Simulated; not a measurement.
Method: DFT PBE, scalar-relativistic, plane waves, PAW. The screen uses 420 eV, coarse Γ-centred meshes (up to 0.6 Å⁻¹ on the start cell), Gaussian smearing of 0.15 eV, tolerances of 0.08 eV/Å and 0.8 GPa and 16 steps at most, with the symmetry of each start kept. No spin polarisation. Energies are free energies per atom, good to some tens of meV/atom, end volumes are rough, and groups of ends are read at 0.1 Å.

Two unrelaxed guesses for AlN:

A.

```
Al N
1.0
    -1.93121    1.93121    1.67025
     1.93121   -1.93121    1.67025
     1.93121    1.93121   -1.67025
Al N
1 1
Direct
  0.00000 0.00000 0.00000
  0.50000 0.50000 0.00000
```

B.

```
Al N
1.0
     1.72351   -2.03516    0.00000
     1.72351    2.03516    0.00000
     0.00000    0.00000    3.71967
Al N
1 1
Direct
  0.50000 0.50000 0.50000
  0.00000 0.00000 0.50000
```

Question: Does the order of the two change on relaxation?

Answer: As given, B is lower by 0.21 eV/atom. Relaxed, A is lower by 0.54 eV/atom, so the order turns round. A goes from I4/mmm at 12.5 Å³/atom to Fm-3m at 8.4 Å³/atom and gains 0.97 eV/atom. B goes from Cmmm at 13.0 Å³/atom to P4/mmm at 15.8 Å³/atom and gains 0.22 eV/atom. The closest pair in A goes from Al–N at 1.67 Å to Al–N at 2.03 Å. The closest pair in B goes from Al–N at 1.72 Å to Al–N at 1.90 Å. At the end: counting N atoms around Al (those within 1.25 times the shortest such distance or 1.15 times the sum of covalent radii), A has Al 6 and B has Al 4. The lowest end among all the guesses of this search lies 0.15 eV/atom under the better of the two.

No dispersion correction is applied, so the spacing and binding between layers, chains or molecules are poorly described (P4/mmm), and this can change margins and order among such cells.

Timing: of two of the runs behind this (PBE cell relaxation; inputs of 2 atoms), the shorter needed 5.2 s of wall time and the longer 5.4 s, on one thread of Arm Neoverse V1. Launch command: `dft run input.yaml --threads 1 --pin off --max-ram 2560MiB --backend cpu --events-out ev --progress --plain --runs-dir out`. The hosts were shared, and the program was a development build.
